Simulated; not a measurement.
# VAs (Pm-3m): a series of runs, part 2 of 2

## 3. Single point, PBE, collinear spin, ferromagnetic start

Contents of input.yaml:

```yaml
crystal:
  lattice:
    - [3.06811, 0.0, 0.0]
    - [0.0, 3.06811, 0.0]
    - [0.0, 0.0, 3.06811]
  atoms:
    - { symbol: V, position: [0.0, 0.0, 0.0], spin: 3.5 }
    - { symbol: As, position: [0.5, 0.5, 0.5] }
hamiltonian:
  xc: pbe
  pseudopotentials: { kind: paw }
magnetization:
  spin_polarized: true
kpoints:
  mp_grid: { grid: [9, 9, 9] }
scf:
  occupations: { method: fermi_dirac, width: 0.05 }
output:
  forces: true
  stress: true
  eigenvalues: true
```

Potentials or basis: built-in PAW.

Run with:

```
$ dft run input.yaml --threads 2 --pin off --max-ram 5632MiB --backend cpu --events-out ev --progress --plain --runs-dir out
```

It took 2.2 s on 2 threads of Arm Neoverse V2, shared host; peak memory 0.32 GiB.

Results (log left out):

* Free energy: -7768.9457 eV
* Pressure: 0.0 GPa
* Band gap on the k mesh: none (metal or under the smearing width)
* Net moment: 0.00 μB per cell
* Absolute moment: 0.00 μB per cell

Levels at points of the mesh, in eV from the Fermi level:
Spin up:
| k point | band 12 | band 13 | band 14 | band 15 | band 16 | band 17 |
| --- | --- | --- | --- | --- | --- | --- |
| (0.00, 0.00, 0.00) | -2.06 | 0.72 | 0.72 | 0.72 | 0.90 | 0.90 |
Spin down:
| k point | band 10 | band 11 | band 12 | band 13 | band 14 | band 15 | band 16 | band 17 | band 18 | band 19 |
| --- | --- | --- | --- | --- | --- | --- | --- | --- | --- | --- |
| (0.00, 0.00, 0.00) | -14.35 | -2.06 | -2.06 | 0.72 | 0.72 | 0.72 | 0.90 | 0.90 | 0.90 | 6.39 |

Caveat: the starting moments weren't kept.

## 4. Single point, PBE, collinear spin, program default start

Contents of input.yaml:

```yaml
crystal:
  lattice:
    - [3.06811, 0.0, 0.0]
    - [0.0, 3.06811, 0.0]
    - [0.0, 0.0, 3.06811]
  atoms:
    - { symbol: V, position: [0.0, 0.0, 0.0] }
    - { symbol: As, position: [0.5, 0.5, 0.5] }
hamiltonian:
  xc: pbe
  pseudopotentials: { kind: paw }
magnetization:
  spin_polarized: true
  initial_magnetization: 0.0
  spin_locking: { lock_magnetization: hard }
kpoints:
  mp_grid: { grid: [7, 7, 7] }
scf:
  occupations: { method: fermi_dirac, width: 0.05 }
  lower_state_search: "off"
output:
  forces: true
  stress: true
  eigenvalues: true
  write_density: true
  write_potential: true
  elf: true
  volumetric_format: npy
```

Potentials or basis: built-in PAW.

Run with:

```
$ dft run input.yaml --threads 2 --pin off --max-ram 5632MiB --backend cpu --events-out ev --progress --plain --runs-dir out
```

The log of the run:

```text
Warning: output.stress: scf.convergence.dr2_threshold = 1e-7 eV (the SCF's general default) is looser than the 2e-10 eV advised for a printed stress (1e-10 eV for each atom of the cell: 2). What an SCF threshold leaves in a stress goes as its square root, and in the free energy as the threshold itself, and one threshold admits the most on a small cell: of the crystals measured, under no hybrid functional and no lock of the moments, on runs that ended without the residual-converged pass, on stresses that held no estimate of that error, the worst erred by over 100 MPa in a component at 1e-7 eV an atom and by under 5 at 1e-10. Set scf.convergence.dr2_threshold to 2e-10 eV or tighter. The threshold is an SCF's pass mark: one that does not reach it within its budget of iterations ends unconverged, or closes short of it on a stop that the run arms, and scf.convergence.dr2_threshold's page says what that costs each kind of run
Warning: RAYON_NUM_THREADS=2 ignored (pool sized by the plan → 2); use --threads N
Engine: dft, aarch64-unknown-linux-gnu
Pseudopotentials: kind: paw
Pseudopotential: V, paw, valence charge 13, recommended cutoff 420 eV (normal), V.paw
Pseudopotential: As, paw, valence charge 15, recommended cutoff 420 eV (normal), As.paw
Functional definition: PBE
  parameter kappa = 0.804
  parameter beta = 0.06672455060314922
  exchange = pbe_x(kappa = kappa, mu = beta*pi^2/3)
  correlation = pbe_c(beta = beta)
Crystal: 2 atoms, lattice volume = 28.881 Å³
Basis set: ecut = 420 eV, 587 PW (Γ), exchange–correlation on 48×48×48 points (8 copies of the dense FFT grid, shifted against one another)
Bands: 18, of which v1, the nominal top of the filled ones, is band 14 counted from 1 (13 counted from 0)
Symmetry: 48 space group operations
Space group: Pm-3m (ITA 221), of the structure as read, at distance tolerance 3.1e-5 Å
k-points: 20 of 343
Non-local potential: V, projectors of the file, l = 0: 3, l = 1: 2, l = 2: 3, l = 3: 1
Non-local potential: As, projectors of the file, l = 0: 2, l = 1: 2, l = 2: 3, l = 3: 1
PAW form: soft (Blöchl's): semilocal exchange-correlation on the pseudo side does not see the compensation charge
PAW one-centre angular grid: V, 590 points (default); XC on 64 Gauss nodes
PAW one-centre angular grid: As, 590 points (default); XC on 64 Gauss nodes
Initial density: superposition of atomic densities (chi_scale 0.1, normalization cell, long waves kept (reshape's long-wave potential 0.00 eV rms))
Initial wavefunctions: pseudopotential atomic-orbital guess
Functional: x = pbe(κ = 0.804, μ = 0.2195149727645171), c = pbe(β = 0.06672455060314922)
SCF iter   1: F=—  HF=-7769.579839 eV  |F-HF|=—  |Δ(HF+E_count)|=         —  Δρ=4.52e-2 (↑4.52e-2 ↓4.52e-2)  dr2=3.72e0  dr2_m=0.00e0  M=0.000 μB ∫|m|=0.000 μB  β_m=0.30  ethr=3.10e-3  ⟨swp⟩=4.0  Hψ=1462  notcnv=0
preconditioner: auto → none  [metal: Δε(μ)=0.042 eV  Ē_g=6.200 eV  σ=0.050 eV  W_gap=0.20  n_scr=6 (ndim 8)  ℏωp=21.8 eV  f_vac=0.000  D(μ)=3.54/eV (n_scr^D=56)  sad-step TF]
SCF iter   2: F=—  HF=-7769.099405 eV  |F-HF|=—  |Δ(HF+E_count)|=   4.80e-1  Δρ=1.62e-2 (↑1.62e-2 ↓1.62e-2)  dr2=4.60e-1  dr2_m=0.00e0  M=0.000 μB ∫|m|=0.000 μB  β_m=0.34  ethr=3.10e-3  ⟨swp⟩=2.1  Hψ=629  notcnv=0
SCF iter   3: F=—  HF=-7768.957386 eV  |F-HF|=—  |Δ(HF+E_count)|=   1.42e-1  Δρ=8.12e-3 (↑8.12e-3 ↓8.12e-3)  dr2=6.25e-2  dr2_m=0.00e0  M=0.000 μB ∫|m|=0.000 μB  β_m=0.50  ethr=1.64e-3  ⟨swp⟩=2.3  Hψ=522  notcnv=0
SCF iter   4: F=—  HF=-7768.928647 eV  |F-HF|=—  |Δ(HF+E_count)|=   2.87e-2  Δρ=2.69e-3 (↑2.69e-3 ↓2.69e-3)  dr2=6.21e-3  dr2_m=0.00e0  M=0.000 μB ∫|m|=0.000 μB  β_m=0.60  ethr=2.23e-4  ⟨swp⟩=2.4  Hψ=748  notcnv=0
SCF iter   5: F=—  HF=-7768.928799 eV  |F-HF|=—  |Δ(HF+E_count)|=   1.52e-4  Δρ=4.66e-4 (↑4.66e-4 ↓4.66e-4)  dr2=1.11e-4  dr2_m=0.00e0  M=0.000 μB ∫|m|=0.000 μB  β_m=0.63  ethr=2.22e-5  ⟨swp⟩=2.4  Hψ=622  notcnv=0
SCF iter   6: F=—  HF=-7768.928841 eV  |F-HF|=—  |Δ(HF+E_count)|=   4.21e-5  Δρ=1.04e-4 (↑1.04e-4 ↓1.04e-4)  dr2=9.11e-6  dr2_m=0.00e0  M=0.000 μB ∫|m|=0.000 μB  β_m=0.79  ethr=3.98e-7  ⟨swp⟩=2.0  Hψ=619  notcnv=0
SCF iter   7: F=—  HF=-7768.928848 eV  |F-HF|=—  |Δ(HF+E_count)|=   6.89e-6  Δρ=1.22e-5 (↑1.22e-5 ↓1.22e-5)  dr2=1.49e-7  dr2_m=0.00e0  M=0.000 μB ∫|m|=0.000 μB  β_m=0.86  ethr=3.25e-8  ⟨swp⟩=2.4  Hψ=509  notcnv=0
SCF iter   8: F=-7768.928848 eV  HF=-7768.928848 eV  |F-HF|=9.15e-9  |Δ(HF+E_count)|=   6.37e-8  Δρ=2.52e-6 (↑2.52e-6 ↓2.52e-6)  dr2=9.06e-9  dr2_m=0.00e0  M=0.000 μB ∫|m|=0.000 μB  ethr=3.57e-10  ⟨swp⟩=7.0  Hψ=2213  notcnv=0
SCF 1 converged in 8 iterations: F = -7768.928848 eV  dr2 = 9.06e-9
SCF converged after 8 iterations
Stability checked in part: among states of this total moment the steps that led to this state did not find it unstable. No probe was made; neither looks for a lower state of another moment (fixed_total_moment; see scf.lower_state_search)
Magnetization: 0.0000 μB (14.0000 up, 14.0000 down)
Absolute magnetization: 0.0000 μB (∫|ρ↑−ρ↓|)
Spin contamination: 0.0000 ħ² per cell (⟨S²⟩ above its minimum at these occupations)
Per-site moments (μB) at R_I (Å): [(0.0, 1.096037745662093), (0.0, 1.096037745662093)]
Free energy (F): -7768.928848 eV
Harris-Foulkes:  -7768.928848 eV  (|F-HF|=9.15e-9)
Internal energy: -7768.911200 eV  (E = F + TS)
E sigma→0 (E₀):  -7768.920024 eV
Entropy (-TS):   -0.017648 eV (-8.824 meV/atom)
Fermi energy:    16.626938 (↑ 16.626938, ↓ 16.626938) eV
--- Per-component energies (eV) ---
  E_band       = -292.658133
  E_kinetic    = 441.951431
  E_local      = -2152.054720  (includes V_loc(G=0)·N_el)
  E_nonlocal   = -714.467577
  E_hartree    = 1173.149686
  E_xc         = -210.890483
  E_vxc        = -246.377458  (∫ρ·V_xc dr)
  E_paw        = -2949.344652  (= ΣΔE_a)
  E_vpaw       = 31.992372  (= ΣTr[D̂ρ^β])
  E_aug_tail   = 0.000264  (compensation charges beyond the density's cutoff)
  E_ewald      = -3357.255149
  E_smearing   = -0.017648  (= −TS)
  E_closure    = -0.000000  (closes the sum)
  Σ components = -7768.928848   (vs F -7768.928848, Δ=0.00e0)
--- Forces (eV/Å), atoms counted from 1 ---
  atom   1  V     -0.00000000    -0.00000000     0.00000000
  atom   2  As     0.00000000     0.00000000    -0.00000000
  max |Σ_I F_I| component: 5.64e-30 eV/Å
--- Stress (GPa, compression-positive) ---
        0.196451       0.000000       0.000000
        0.000000       0.196451       0.000000
        0.000000       0.000000       0.196451
  P = ⅓ Tr σ = 0.1965 GPa (1.965 kbar)
--- Band table (eV; the first three rows and the last of 40) ---
  k-point 0 ↑: bands = ["-47.6241", "-21.4258", "-21.4258", "-21.4258", "-19.0256", "-19.0256", "-19.0051", "-19.0051", "-19.0051", "2.4061", "14.6847", "14.6847", "17.4780", "17.4780", "17.4780", "17.6409", "17.6409", "17.6409"]
  k-point 1 ↑: bands = ["-47.6218", "-21.4535", "-21.4245", "-21.4245", "-19.0253", "-19.0198", "-19.0049", "-19.0049", "-19.0049", "2.7020", "13.7624", "14.8079", "16.4348", "16.4348", "17.1029", "17.6664", "18.9366", "18.9366"]
  k-point 2 ↑: bands = ["-47.6165", "-21.5156", "-21.4217", "-21.4217", "-19.0247", "-19.0070", "-19.0046", "-19.0046", "-19.0045", "3.5216", "11.4308", "15.1087", "15.6261", "15.6261", "17.6233", "17.7246", "20.5023", "20.5023"]
  k-point 19 ↓: bands = ["-47.5901", "-21.5360", "-21.5360", "-21.5347", "-19.0092", "-19.0062", "-19.0062", "-18.9831", "-18.9831", "7.7419", "11.3832", "11.3832", "12.1785", "17.9110", "17.9110", "18.1283", "19.7997", "19.7997"]
```

Run time: 0.75 s. Hardware: 2 threads of Arm Neoverse V2, shared host; peak memory 0.29 GiB.

Results:

- Free energy: -7768.9288 eV
- Pressure: 0.2 GPa
- Net moment: 0.00 μB per cell
- Absolute moment: 0.00 μB per cell

Caveat: the total moment is fixed, so each spin has its own Fermi level; the thresholds are loose for stress.

## 5. Single point, PBE, collinear spin, ferromagnetic start

Contents of input.yaml:

```yaml
crystal:
  lattice:
    - [3.06811, 0.0, 0.0]
    - [0.0, 3.06811, 0.0]
    - [0.0, 0.0, 3.06811]
  atoms:
    - { symbol: V, position: [0.0, 0.0, 0.0], spin: 0.5 }
    - { symbol: As, position: [0.5, 0.5, 0.5] }
hamiltonian:
  xc: pbe
  pseudopotentials: { kind: paw }
magnetization:
  spin_polarized: true
  initial_magnetization: 0.5
  spin_locking: { lock_magnetization: hard }
kpoints:
  mp_grid: { grid: [7, 7, 7] }
scf:
  occupations: { method: fermi_dirac, width: 0.05 }
  lower_state_search: "off"
output:
  forces: true
  stress: true
  eigenvalues: true
```

Run with:

```
$ dft run input.yaml --threads 2 --pin off --max-ram 5632MiB --backend cpu --events-out ev --progress --plain --runs-dir out
```

Wall time 0.96 s (2 threads of Arm Neoverse V2, shared host); peak memory 0.28 GiB.

Results (log left out):

| Item | Value |
| --- | --- |
| Free energy | -7768.9155 eV |
| Pressure | 0.6 GPa |
| Net moment | 0.50 μB per cell |
| Absolute moment | 0.56 μB per cell |
| Site moments | V +0.45; As -0.03 μB |

Caveat: the total moment is fixed, so each spin has its own Fermi level; the thresholds are loose for stress.

## 6. The runs side by side

```csv
spin,fixed moment (μB),k mesh,gap on the mesh (eV),pressure (GPa),moment (μB)
"collinear, random start",-,9 × 9 × 9,none,0.0,0.00
"collinear, ferromagnetic start",-,9 × 9 × 9,none,0.0,0.00
"collinear, program default start",0.0,7 × 7 × 7,-,0.2,0.00
"collinear, ferromagnetic start",0.5,7 × 7 × 7,-,0.6,0.50
```

Alike in all rows: task single point; level PBE; potentials or basis built-in PAW; cell as given; cutoff (eV) 420; smearing fermi-dirac 0.05 eV.

Caveats: the starting moments weren't kept (some runs); the total moment is fixed, so each spin has its own Fermi level (some runs); the thresholds are loose for stress (some runs).

Absolute energies hang on the potentials; compare differences alone.
